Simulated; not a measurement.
An input for a plane-wave PAW code:

```yaml
crystal:
  lattice:
    - [4.3162175814, 0.0, 0.0]
    - [-2.1581087907, 3.7379540737, 0.0]
    - [0.0, 0.0, 3.846826717]
  atoms:
    - { symbol: Tb, position: [0.0, 0.0, 0.0], spin: 6.4 }
    - { symbol: Ge, position: [0.3333333333, 0.6666666667, 0.5] }
    - { symbol: Ge, position: [0.6666666667, 0.3333333333, 0.5] }
basis:
  ecutwfc: 420
  ecutrho_ratio: 4
kpoints:
  mp_grid: { grid: [10, 10, 8] }
  band_path:
    path:
      - [[0.0, 0.0, 0.0], [0.5, 0.0, 0.0], [0.33333333, 0.33333333, 0.0], [0.0, 0.0, 0.0], [0.0, 0.0, 0.5], [0.5, 0.0, 0.5], [0.33333333, 0.33333333, 0.5], [0.0, 0.0, 0.5]]
      - [[0.5, 0.0, 0.5], [0.5, 0.0, 0.0]]
      - [[0.33333333, 0.33333333, 0.5], [0.33333333, 0.33333333, 0.0]]
    npoints: 14
hamiltonian:
  xc: pbesol
scf:
  occupations: { method: gaussian, width: 0.05 }
  lower_state_search: "off"
  n_extra_bands: 17
output:
  forces: true
  stress: true
  eigenvalues: true
  populations: true
  hubbard: { sites: [{ species: Tb, l: f }] }
  dos: { projected: true, de: 0.02, nscf_kmesh: { grid: [15, 15, 12] } }
  bader: false
  write_density: true
  write_potential: true
  elf: true
  volumetric_format: npy
magnetization:
  spin_polarized: true
checkpoint:
  read: start.run
```

Launched as:
```sh
dft run input.yaml --threads 4 --pin off --max-ram 4096MiB --backend cpu --events-out ev --progress --plain --runs-dir out
```

The folder start.run holds the converged state of an earlier run on the same cell; the run starts from that state's density and uses only the symmetry operations that the state has.

The cell came from substitution into a structure type; whether the compound takes it is for experiment to say.

**Question.** About how long does the run take on 4 threads of Arm Neoverse N1, on a shared host, and how much memory does it need?

**Answer.** About 33 s, with a peak of 0.76 GiB.

What the program printed, in part:

```
Tb: projections on atomic orbitals take those of the free atom [Kr 4d10] 4f9 5s2 5p6 5d0 6s2, of charge +0.00 (hamiltonian.pseudopotentials.projection_atoms); the dataset's partial waves leave at most 4.5e-4 of an orbital's norm unspanned inside its sphere
scf.n_extra_bands = 17 over 24 filled bands (N_el = 47.0): the run solves 41 bands
Pseudopotentials: kind: paw
Pseudopotential: Tb, paw, valence charge 19, recommended cutoff 420 eV (normal), Tb.paw
Pseudopotential: Ge, paw, valence charge 14, recommended cutoff 420 eV (normal), Ge.paw
Crystal: 3 atoms, lattice volume = 62.064 Å³
Basis set: ecut = 420 eV, 1207 PW (Γ), exchange–correlation on 60×60×54 points (8 copies of the dense FFT grid, shifted against one another)
Bands: 41, of which v1, the nominal top of the filled ones, is band 24 counted from 1 (23 counted from 0)
Symmetry: 24 space group operations
Space group: P6/mmm (ITA 191), of the structure as read, at distance tolerance 4.0e-5 Å
Magnetic group: BNS 191.233 (UNI 1463), of the structure as read, at distance tolerance 4.0e-5 Å
k-points: 70 of 800
Initial density: read from a saved state, or passed on in memory by an earlier SCF of this step, an earlier step, the calling program or the single point that the run made first
Starting moments: Σ|m| = 6.4 μB on 1 of 3 sites; this step starts from the density that it was given
Initial wavefunctions: pseudopotential atomic-orbital guess
Functional: x = pbesol(κ = 0.804, μ = 0.12346), c = pbesol(β = 0.046)
iter 1 solved again at ethr=7.87e-8 eV; its pass at ethr=3.10e-3 eV (dr2=3.70e-5 eV) is discarded
```

SCF trace (energy estimate counted from the last row):
```tsv
iteration	ΔE (eV)	density residual (eV)	M (μB)
1	0.000	1.78e-9	5.791
2	0.000	3.96e-8	5.791
```

```
SCF 1 converged in 2 iterations: F = -18345.844921 eV  dr2 = 3.96e-8
NSCF: frozen V_eff on 129 k-points
NSCF: frozen V_eff on 189 k-points
SCF converged after 2 iterations
Magnetization: 5.7911 μB (26.3955 up, 20.6045 down)
Absolute magnetization: 5.8991 μB (∫|ρ↑−ρ↓|, with the PAW one-centre terms)
Per-site moments (μB) at R_I (Å): [(5.81635, 1.29852), (-0.01128, 1.02794), (-0.01128, 1.02794)]
Free energy (F): -18345.844921 eV
E sigma→0 (E₀):  -18345.836068 eV
Entropy (-TS):   -0.017707 eV (-5.902 meV/atom)
Fermi energy:    13.215235 eV
--- Forces (eV/Å), atoms counted from 1 ---
  atom   1  Tb     0.00000000     0.00000000     0.00000000
  atom   2  Ge     0.00000000     0.00000000     0.00000000
  atom   3  Ge     0.00000000     0.00000000     0.00000000
--- Stress (GPa, compression-positive) ---
        0.014350       0.000000       0.000000
        0.000000       0.014350       0.000000
        0.000000       0.000000       0.001934
  P = ⅓ Tr σ = 0.0102 GPa (0.102 kbar)
--- Löwdin populations: 3 sites ---
  site symbol       q [e]    m [muB]
     0     Tb     19.0577     5.7877
     1     Ge     13.9279    -0.0098
     2     Ge     13.9279    -0.0098
--- Occupation matrices: 1 shell (Löwdin-built; ε = 2.00e-2, provisional) ---
  Tb0 f_4F up     Tr n = 6.9772  λ = 0.996 0.997 0.997 0.997 0.997 0.997 0.997
  Tb0 f_4F dn     Tr n = 1.3234  λ = 0.013 0.032 0.032 0.221 0.221 0.335 0.469
```

In short (PBEsol): pressure 0.0 GPa, gap on the mesh zero (metallic), site spin moments Tb 5.82 μB.

Without a U the open 4f shell is pinned at the Fermi level, an artefact: in the real crystal it splits into occupied and empty levels away from it, and its large orbital moment is missing here. No spin–orbit coupling, a notable omission for heavy elements. The run wasn't fully tested for a lower electronic state. Site moments are of spin, integrated over atomic spheres. Only parallel moments were tried, so the real magnetic order may be another.

The open shells may stand above their lowest state, and forces and pressures are less sure for it.
